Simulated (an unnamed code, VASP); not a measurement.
# Si in two plane-wave programs, part 2 of 2

One calculation is typed for both programs; each brings its own data sets. How far apart do they land? The cell is taken from a series of runs on this material, whose earlier steps may have relaxed, scaled, displaced or heated it; both programs get it as it stands.

VASP 6.6.1 and the unnamed code.

So far. Step 2 (VASP: single point, HSE06): The run ends at a pressure of 4.05 GPa.

## 3. The unnamed code: single point, HSE06

Level of this step: the unnamed code beside VASP: Kohn-Sham DFT, plane waves, HSE06 (unnamed code).

The unnamed code runs on its PAW soft_1 files.

The same cell, functional, mesh and smearing now go to the unnamed code.

File input.yaml:

```yaml
crystal:
  lattice:
    - [3.72674873, 0.0, 0.0]
    - [0.0, 3.72674873, 0.0]
    - [0.0, 0.0, 5.5598483289]
  atoms:
    - { symbol: Si, position: [0.0, 0.0, 0.5] }
    - { symbol: Si, position: [0.5, 0.0, 0.75] }
    - { symbol: Si, position: [0.5, 0.5, 0.0] }
    - { symbol: Si, position: [0.0, 0.5, 0.25] }
kpoints:
  mp_grid: { grid: [5, 5, 4] }
scf:
  occupations: { method: fermi_dirac, width: 0.02 }
hamiltonian:
  xc: hse06
  pseudopotentials: { kind: paw, paw: { folder: soft_1 } }
basis:
  ecutwfc: 600
output:
  forces: true
  stress: true
```

Run with:

```
$ dft run input.yaml --threads 8 --pin off --max-ram 18432MiB --backend cpu --events-out ev --progress --plain --runs-dir out
```

Numbers of over 12 decimals in the logs are rounded to 6 here.

Output:

```text
Warning: output.stress: scf.convergence.dr2_threshold = 1e-7 eV (the SCF's general default) is looser than the 4e-10 eV advised for a printed stress (1e-10 eV for each atom of the cell: 4). What an SCF threshold leaves in a stress goes as its square root, and in the free energy as the threshold itself, and one threshold admits the most on a small cell: [figures from the program's tests cut] Set scf.convergence.dr2_threshold to 4e-10 eV or tighter. The threshold is an SCF's pass mark: one that does not reach it within its budget of iterations ends unconverged, or closes short of it on a stop that the run arms, and scf.convergence.dr2_threshold's page says what that costs each kind of run
Warning: output.stress: scf.exx.energy_threshold = 1e-6 eV is looser than the 4e-8 eV advised for a stress under a hybrid functional (1e-8 eV for each atom of the cell: 4). Every SCF of the exchange loop can meet its threshold on dr2 while the loop round them stops early: no threshold on dr2 bounds what that leaves in the stress. Set scf.exx.energy_threshold to 4e-8 eV or tighter. The threshold is the loop's pass mark: a loop that does not reach it within its budget of cycles ends unconverged, and scf.exx.energy_threshold's page has the law
Engine: dft, aarch64-unknown-linux-gnu
Pseudopotentials: kind: paw
Pseudopotential: Si, paw, valence charge 4, recommended cutoff 420 eV (normal), soft_1/Si.paw
Functional definition: HSE06
  parameter a = 0.25
  parameter omega = 0.11/bohr
  exchange = pbe_x - a*pbe_x_sr(omega) + a*exact_x_sr(omega)
  correlation = pbe_c
Crystal: 4 atoms, lattice volume = 77.219 Å³
Basis set: ecut = 600 eV, 2599 PW (Γ), exchange–correlation on 60×60×90 points (8 copies of the dense FFT grid, shifted against one another)
Bands: 12, of which v1, the nominal top of the filled ones, is band 8 counted from 1 (7 counted from 0)
Symmetry: 32 space group operations
Space group: I41/amd (ITA 141), of the structure as read, at distance tolerance 4.3e-5 Å
k-points: 18 of 100
Non-local potential: Si, projectors of the file, l = 0: 2, l = 1: 2, l = 2: 1
PAW form: soft (Blöchl's): semilocal exchange-correlation on the pseudo side does not see the compensation charge
PAW frozen core: Si, regenerated for the run's functional, and the local potential with it (the file was generated under x = pbe(κ = 0.804, μ = 0.219515), c = pbe(β = 0.066725))
PAW one-centre angular grid: Si, 110 points (default); XC on 64 Gauss nodes
Initial density: superposition of atomic densities (chi_scale 0.1, normalization cell)
Initial wavefunctions: pseudopotential atomic-orbital guess
Functional: x = pbe(κ = 0.804, μ = 0.219515), c = pbe(β = 0.066725), warm-up for x = pbe(κ = 0.804, μ = 0.219515) + 0.25 (exact − pbe) at short range (hse, ω = 0.207870 Å⁻¹), c = pbe(β = 0.066725); HSE06 as pw.x's `hse` composes it (authors' and Libxc's form: `xc: wpbeh`)
SCF iter   1: F=—  HF=-2543.431331 eV  |F-HF|=—  |Δ(HF+E_count)|=         —  Δρ=4.88e-2  dr2=1.66e0  ethr=1.00e-1  ⟨swp⟩=5.3  Hψ=835  notcnv=0
preconditioner: auto → none  [insulator: Δε(μ)=0.529 eV  Ē_g=8.227 eV  σ=0.020 eV  W_gap=1.00  n_scr=14 (ndim 8)  ℏωp=16.9 eV  f_vac=0.000  D(μ)=0.00/eV (n_scr^D=0)]
SCF iter   2: F=—  HF=-2543.093376 eV  |F-HF|=—  |Δ(HF+E_count)|=   3.38e-1  Δρ=2.19e-2  dr2=2.89e-1  ethr=1.04e-2  ⟨swp⟩=2.8  Hψ=461  notcnv=0  defer=2
iter 3 solved again at ethr=3.68e-6 eV; its pass at ethr=1.81e-3 eV (dr2=5.89e-4 eV) is discarded
SCF iter   3: F=—  HF=-2543.048732 eV  |F-HF|=—  |Δ(HF+E_count)|=   4.46e-2  Δρ=1.31e-3  dr2=8.17e-4  ethr=3.68e-6  ⟨swp⟩=5.6  Hψ=1407  notcnv=0  defer=8
eigensolver tolerance schedule calibrated: the retry pair's looser diagonalisation under-reported the residual by θ = 0.28 (0.10/decade); ethr = c·dr2/N_el runs at the constant in force after the calibration composes with the one it found (an armed cap, an earlier calibration), c = 9.3e-2
SCF iter   4: F=—  HF=-2543.049196 eV  |F-HF|=—  |Δ(HF+E_count)|=   4.64e-4  Δρ=2.40e-4  dr2=2.62e-5  ethr=3.68e-6  ⟨swp⟩=3.5  Hψ=486  notcnv=0  defer=5
SCF iter   5: F=-2543.049231 eV  HF=-2543.049231 eV  |F-HF|=1.23e-7  |Δ(HF+E_count)|=   3.55e-5  Δρ=1.74e-5  dr2=2.66e-7  ethr=1.52e-7  ⟨swp⟩=3.2  Hψ=502  notcnv=0  defer=1
SCF 1 stopped early in 5 iterations: F = -2543.049231 eV  dr2 = 2.66e-7
  greatest PAW one-centre occupation: 0.625 electrons in one spin orbital (limit 2), on the Si atom at site 3 (counted from 0), in its partial waves of l = 0
Initial density: handed on by an earlier stage of this run
Initial wavefunctions: those handed on with the density
Functional: x = pbe(κ = 0.804, μ = 0.219515) + 0.25 (exact − pbe) at short range (hse, ω = 0.207870 Å⁻¹), c = pbe(β = 0.066725); HSE06 as pw.x's `hse` composes it (authors' and Libxc's form: `xc: wpbeh`)
Exchange kernel: α = 0.2500, screened, ω = 0.2079 Å⁻¹, Wigner–Seitz truncation, v(0) = 1044.5789 eV·Å³, q-mesh 5×5×4, nearest image of the exchange supercell L = 18.63 Å, pair-density grid 20×20×32, without the augmentation charges, whose exchange is taken in its separable form by FFT convolution over the k-point mesh (sized by the pseudopotential files, 30×30×45 at the most), smooth part of the exact exchange by density-matrix convolution
Frozen-core exchange: fock
SCF iter   1: F=—  HF=-2545.036152 eV  |F-HF|=—  |Δ(HF+E_count)|=         —  Δρ=3.21e-3  dr2=5.76e-3  ethr=1.66e-8  ⟨swp⟩=11.3  Hψ=1612  notcnv=0
preconditioner: auto → none  [insulator: Δε(μ)=0.719 eV  Ē_g=9.281 eV  σ=0.020 eV  W_gap=1.00  n_scr=14 (ndim 8)  ℏωp=16.9 eV  f_vac=0.000  D(μ)=0.00/eV (n_scr^D=0)]
SCF iter   2: F=—  HF=-2545.033205 eV  |F-HF|=—  |Δ(HF+E_count)|=   2.95e-3  Δρ=9.64e-4  dr2=8.56e-4  ethr=1.66e-8  ⟨swp⟩=5.2  Hψ=854  notcnv=0
SCF iter   3: F=—  HF=-2545.039350 eV  |F-HF|=—  |Δ(HF+E_count)|=   6.15e-3  Δρ=2.91e-4  dr2=5.56e-5  ethr=1.66e-8  ⟨swp⟩=5.7  Hψ=949  notcnv=0
SCF iter   4: F=—  HF=-2545.039334 eV  |F-HF|=—  |Δ(HF+E_count)|=   1.66e-5  Δρ=3.36e-5  dr2=1.88e-5  ethr=1.66e-8  ⟨swp⟩=4.0  Hψ=586  notcnv=0
SCF iter   5: F=-2545.039496 eV  HF=-2545.039499 eV  |F-HF|=2.98e-6  |Δ(HF+E_count)|=   1.66e-4  Δρ=9.57e-5  dr2=6.17e-6  ethr=3.77e-9  ⟨swp⟩=5.1  Hψ=833  notcnv=0
SCF 2 stopped early in 5 iterations: F = -2545.039496 eV  dr2 = 6.17e-6
  greatest PAW one-centre occupation: 0.630 electrons in one spin orbital (limit 2), on the Si atom at site 3 (counted from 0), in its partial waves of l = 0
hybrid outer 1: dexx = +7.444e-3 eV, tail = 1.68e-5 eV
Exchange kernel: α = 0.2500, screened, ω = 0.2079 Å⁻¹, Wigner–Seitz truncation, v(0) = 1044.5789 eV·Å³, q-mesh 5×5×4, nearest image of the exchange supercell L = 18.63 Å, pair-density grid 20×20×32, without the augmentation charges, whose exchange is taken in its separable form by FFT convolution over the k-point mesh (sized by the pseudopotential files, 30×30×45 at the most), smooth part of the exact exchange by density-matrix convolution
Frozen-core exchange: fock
SCF iter   1: F=—  HF=-2545.039472 eV  |F-HF|=—  |Δ(HF+E_count)|=         —  Δρ=2.12e-5  dr2=3.36e-7  ethr=5.25e-7  ⟨swp⟩=3.9  Hψ=504  notcnv=0
preconditioner: auto → none  [insulator: Δε(μ)=0.766 eV  Ē_g=9.296 eV  σ=0.020 eV  W_gap=1.00  n_scr=14 (ndim 8)  ℏωp=16.9 eV  f_vac=0.000  D(μ)=0.00/eV (n_scr^D=0)]
SCF iter   2: F=—  HF=-2545.039472 eV  |F-HF|=—  |Δ(HF+E_count)|=   6.29e-8  Δρ=4.80e-6  dr2=1.42e-8  ethr=1.92e-9  ⟨swp⟩=3.9  Hψ=504  notcnv=0
SCF iter   3: F=-2545.039472 eV  HF=-2545.039472 eV  |F-HF|=1.40e-9  |Δ(HF+E_count)|=   5.70e-8  Δρ=2.12e-6  dr2=2.85e-9  ethr=2.57e-11  ⟨swp⟩=4.6  Hψ=766  notcnv=0
SCF 3 converged in 3 iterations: F = -2545.039472 eV  dr2 = 2.85e-9
  Residual-converged pass: ⟨swp⟩=2.7  Hψ=387  notcnv=0  max |occ|·‖R‖ = 2.4e-6 eV (tolerance 2.4e-6 eV)  dr2=2.84e-9  dr2_onsite=2.91e-10  max |Δocc| = 1.1e-20
hybrid outer 2: dexx = +6.835e-8 eV, tail = 6.49e-9 eV, Δε = 1.27e-3 eV (about 6.57e-5 eV left of the loop's levels)
hybrid SCF converged: 2 outer / 8 inner (+5 warm-up), last move |dexx| = 6.84e-8 eV, tail = 6.49e-9 eV
Stability not checked: this state was not tested for a lower state beside it, because the functional holds exact exchange (a hybrid, or Hartree-Fock), whose exchange loop this test does not read (fock_operator; see scf.lower_state_search)
Free energy (F): -2545.039472 eV
Frozen-core exchange: fock
Harris-Foulkes:  -2545.039472 eV  (|F-HF|=1.40e-9)
Internal energy: -2545.039472 eV  (E = F + TS)
E sigma→0 (E₀):  -2545.039472 eV
Fermi energy:    6.798949 eV
--- Per-component energies (eV) ---
  E_band       = 9.324173
  E_kinetic    = 165.536950
  E_local      = -91.880418  (includes V_loc(G=0)·N_el)
  E_nonlocal   = 90.357147
  E_hartree    = 28.962297
  E_xc         = -184.846376
  E_vxc        = -157.061474  (∫ρ·V_xc dr)
  E_exx        = -22.603023  (= α·E_x^exact, valence–valence)
  E_paw        = -2067.482929  (= ΣΔE_a)
  E_vpaw       = -10.346967  (= ΣTr[D̂ρ^β])
  E_aug_tail   = 0.000034  (compensation charges beyond the density's cutoff)
  E_ewald      = -462.846688
  E_core_change = -0.236465  (= ΣΔE_core)
  E_smearing   = -0.000000  (= −TS)
  E_closure    = 0.000000  (closes the sum)
  Σ components = -2545.039472   (vs F -2545.039472, Δ=0.00e0)
--- Forces (eV/Å), atoms counted from 1 ---
  atom   1  Si    -0.00000000     0.00000000     0.00000000
  atom   2  Si    -0.00000000     0.00000000    -0.00000000
  atom   3  Si    -0.00000000     0.00000000    -0.00000000
  atom   4  Si    -0.00000000     0.00000000     0.00000000
  max |Σ_I F_I| component: 1.04e-17 eV/Å
--- Stress (GPa, compression-positive) ---
        6.679280       0.000000       0.000000
        0.000000       6.679280       0.000000
        0.000000       0.000000      -0.128589
  P = ⅓ Tr σ = 4.4100 GPa (44.100 kbar)
--- Band table (eV; the first three rows and the last of 18) ---
  k-point 0: bands = ["-7.2867", "-2.7602", "-2.7602", "3.3360", "3.3360", "5.9984", "6.4228", "6.4228", "7.7973", "7.7973"]
  k-point 1: bands = ["-6.9933", "-4.6920", "-0.4237", "3.6047", "3.6047", "4.6245", "5.5699", "5.5699", "7.7447", "8.5610"]
  k-point 2: bands = ["-6.1203", "-6.1203", "2.1427", "2.1427", "4.3895", "4.3895", "4.3895", "4.3895", "8.2887", "8.2887"]
  k-point 17: bands = ["-3.3708", "-3.3708", "-1.2177", "-1.2177", "1.5259", "1.5259", "3.0260", "3.0260", "9.7135", "9.7135"]
  guard bands above this table: 2 of the run's 12 bands. The solve was not asked for them (output.publish_guard_bands: true or output.eigenvalues: true publishes all)
```

Together with a second run for the bands (not shown), it took 2.9 min on 8 threads of Arm Neoverse V2, shared host.

The column dr2 measures how far the density is from self-consistency, as an energy; F and HF (Harris–Foulkes) agree once it is small.

The run ends at a pressure of 4.41 GPa.

## 4. Differences

Known differences besides the potentials themselves: exact exchange at q = 0 is treated differently, which shows on coarse meshes; VASP keeps PBE cores, the unnamed code makes them for the functional; the cutoff is 600 eV in the unnamed code and 400 eV in VASP; VASP takes a coarser grid for exact exchange (PRECFOCK = Fast). Total energies have different zeros and are not compared.

Compared:

```csv
quantity,unnamed code,VASP,difference
pressure (GPa),4.41,4.05,+0.36
gap on the k mesh (eV),0.766,0.777,-0.011
```

A gap on the mesh is an upper bound, since the band edges may lie between its points.

## 5. Results

| Property | Result |
| --- | --- |
| difference in gap on the k mesh (single point, HSE06) | -0.011 eV |

What this shows: The difference in gap on the k mesh is -0.011 eV (single point, HSE06), within the 0.08 eV picked in this series as the mark of a large difference. Such differences can come from data sets, numerical settings and the points named under the comparisons, not from the functional's error against experiment.

[Lines on the potential files, build, host, timing and source positions are cut from VASP's logs without a mark.]

[Logs are printed without paths, hosts, clocks, repeated set-up lines and the standing remarks that a program may print on its own settings, such as how far it seeks lower states.]

[Hosts, paths, dates, database ids (printed as entryN), source tags and the programs' standing remarks are cut or masked in the printed files.]

[VASP runs that did not converge can be left out without a line of their own.]
